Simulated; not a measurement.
Input and command of a plane-wave DFT calculation:

```yaml
crystal:
  lattice:
    - [3.5487071414, 0.0, 0.0]
    - [-1.7743535707, 3.0732705351, 0.0]
    - [0.0, 0.0, 32.0]
  atoms:
    - { symbol: Ca, position: [0.0, 0.0, 0.5] }
    - { symbol: F, position: [0.3333333333, 0.6666666667, 0.5376078387] }
    - { symbol: F, position: [0.3333333333, 0.6666666667, 0.4623921613] }
  periodic: [true, true, false]
basis:
  ecutwfc: 420
kpoints:
  mp_grid: { grid: [12, 12, 1] }
  band_path:
    path:
      - [0, 0, 0]
      - [0.5, 0, 0]
      - [0.3333333333333, 0.3333333333333, 0]
      - [0, 0, 0]
    npoints: 8
hamiltonian:
  xc: pbe
  dispersion: d3bj
scf:
  occupations: { method: gaussian, width: 0.02 }
output:
  forces: true
  stress: true
  eigenvalues: true
  write_density: true
  write_potential: true
  elf: true
  volumetric_format: npy
relax:
  adjacent_minimum: "off"
  f_tol: 0.01
  max_steps: 40
```

```bash
dft run input.yaml --threads 1 --pin off --max-ram 2560MiB --backend cpu --events-out ev --progress --plain --runs-dir out
```

Processor: Intel(R) Xeon(R) 6975P-C (Granite Rapids), 1 thread, on a host shared with other jobs.

Estimate time, memory and problem size.

About 30 s on 1 thread of Intel(R) Xeon(R) 6975P-C (Granite Rapids), on a shared host, peak memory 0.54 GiB. It solves 16 bands at 19 k points (the mesh reduced by the symmetry that the task leaves, which can be less than the crystal's) with about 6773 plane waves, in 23 SCF iterations over 4 ionic steps.
